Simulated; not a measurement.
# GeBr₂: stable or not

It was reached by relaxing an invented guess, and it needn't be the stable form of this composition.

Theory: DFT PBE+D3(BJ), scalar-relativistic, plane waves, PAW. Settings of the last relaxation (6-atom cell): 420 eV, 12×12×2 k points, Gaussian smearing of 0.02 eV, no spin polarisation.

```
CELL_PARAMETERS angstrom
3.98913 0.00000 0.00000
-1.99456 3.45469 0.00000
0.00000 0.00000 14.06017
ATOMIC_POSITIONS crystal
Ge 0.00000 0.00000 0.00000
Ge 0.00000 0.00000 0.50000
Br 0.33333 0.66667 0.11573
Br 0.66667 0.33333 0.88427
Br 0.33333 0.66667 0.38427
Br 0.66667 0.33333 0.61573
```

Energies over the elements count from the elements' standard structures at the same level, with no fitted energy shifts. The references include crystalline Br.

Task: These tests were run: energy against the elements; phonons on a 2×2×1 q mesh. What do they show?

Result:

```
                       test                            result
energy against the elements                    −0.558 eV/atom
  phonons on a 2×2×1 q mesh  imaginary modes down to 10i cm⁻¹
```

It fails one test: phonons on a 2×2×1 q mesh. So it isn't even a local minimum.

The run for the phonons used a 12×12×2 k mesh.

Wall times, where recorded: PBE+D3(BJ) single point (6 atoms), 1.5 s; PBE+D3(BJ) cell relaxation (6 atoms), 7.7 s; PBE+D3(BJ) phonon run, 4.4 min. They ran on 4 threads of Arm Neoverse V1. The times give a sense of scale, and aren't a controlled comparison. The hosts were shared, so the times are rough. The program was a development build.
